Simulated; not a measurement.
The elements of this relaxed trial crystal are hidden behind letters.

```
lattice vectors (Å)
   2.9315    0.0000    0.0000
  -1.4658    2.5388    0.0000
   0.0000    0.0000    3.6164
fractional positions
X 0.6667 0.3333 0.5000
Z 0.3333 0.6667 0.0000
```

All numbers below come from an electronic-structure code, DFT PBE, scalar-relativistic, plane waves, PAW. Cutoff 420 eV, Γ-centred 24×24×16 mesh (2-atom cell), Gaussian smearing of 0.10 eV, no spin polarisation.

* Space group: P-6m2 (No. 187)
* Conventional cell: a = 2.932 Å, c = 3.616 Å
* Volume per atom: 13.46 Å³
* Density: 7.97 g/cm³
* Formation energy: −0.48 eV/atom
* Gap on the 24×24×16 mesh of the 2-atom cell: 0 eV (a metal)

Energies are uncorrected and count from the elements' standard states at the same level.

Task: X is a p-block element of period 3 and Z is a d-block element of period 5. Which elements are they?

Result: X = Si, Z = Ru, so the formula is SiRu, here in the tungsten carbide type. Density times volume gives a mean mass of 7.97 × 13.46/1.6605 = 64.6 u per atom, and this set has 64.6 u. Among the elements that the hints allow, noble gases aside, only these give it. Si has 6 Ru at 2.48 Å and 6 Si at 2.93 Å; Ru is surrounded by 6 Si at 2.48 Å and 6 Ru at 2.93 Å.

Symmetry constrained the relaxation, so the result can be a saddle point.

Wall time of the runs with 2 atoms in the input, where recorded: PBE single point (2 runs), 2.2 to 10 s each; PBE cell relaxation (3 runs), 11 s to 3.6 min each. They ran on one thread of Arm Neoverse N1. Each time covers all that its run computed. The hosts were shared with other jobs. The program was a development build.
